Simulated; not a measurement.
Static calculation, PbSe2

System: PbSe2, a cell derived from the structure in space group 140 by a strain and random displacements, 6 atoms in the cell.

Input (lattice in Å, positions in fractions of it; a bare `kind: paw` takes the build's default datasets)
```yaml
crystal:
  lattice:
    - [3.234518, 3.230251, -3.894583]
    - [-3.18811, 3.263946, 3.961065]
    - [3.130598, -3.183843, 3.846851]
  atoms:
    - { symbol: Pb, position: [0.447523, 0.331481, 0.128371] }
    - { symbol: Pb, position: [0.431426, 0.821767, 0.635598] }
    - { symbol: Se, position: [0.167149, 0.691193, 0.97738] }
    - { symbol: Se, position: [0.672028, 0.451422, 0.731817] }
    - { symbol: Se, position: [0.931203, 0.9359, 0.523746] }
    - { symbol: Se, position: [0.936199, 0.199438, 0.244491] }
kpoints:
  mp_grid: { grid: [3, 2, 2] }
hamiltonian:
  xc: r2scan
  pseudopotentials:
    kind: paw
    paw:
      Pb: "pseudopotentials/pbe/paw/dft_paw_generated_hard_1/Pb.paw"
      Se: "pseudopotentials/pbe/paw/dft_paw_generated_hard_1/Se.paw"
scf:
  occupations: { method: fermi_dirac, width: 0.15 }
  convergence: { dr2_threshold: "1e-10 eV" }
  max_iter: 300
output:
  forces: true
  stress: true
basis:
  ecutwfc: 1100
  xc_grid: 2
```

All numbers below come from a development build, r²SCAN, plane waves, PAW datasets (generated hard set).

What the run gave

| Item | Value |
| --- | --- |
| Pressure | 2.11 GPa |
| Largest force | 1.516 eV/Å on Se3 |
| Smearing term TS | 12.6 meV/atom |
| Valence electrons | 108 |
| Irreducible k-points | 8 |
| CPU time | roughly 80 core-seconds on a shared host |

```tsv
atom	Fx (eV/Å)	Fy (eV/Å)	Fz (eV/Å)
Pb1	-0.022	-0.180	0.025
Pb2	-0.090	0.071	-0.061
Se3	1.273	0.814	0.127
Se4	-0.678	-1.006	0.018
Se5	-0.786	0.787	-0.160
Se6	0.303	-0.487	0.052
```

Stress tensor in GPa, compression positive:
```
 2.42  0.95  0.55
 0.95  2.54 -0.55
 0.55 -0.55  1.38
```

The stress includes the program's correction for the finite plane-wave basis.

The k-mesh is coarse, so these values belong to this mesh and can lie far from the converged ones. Spin–orbit coupling is left out, which matters for 6p elements such as Tl, Pb and Bi. Potentials made with PBE were used with another functional.
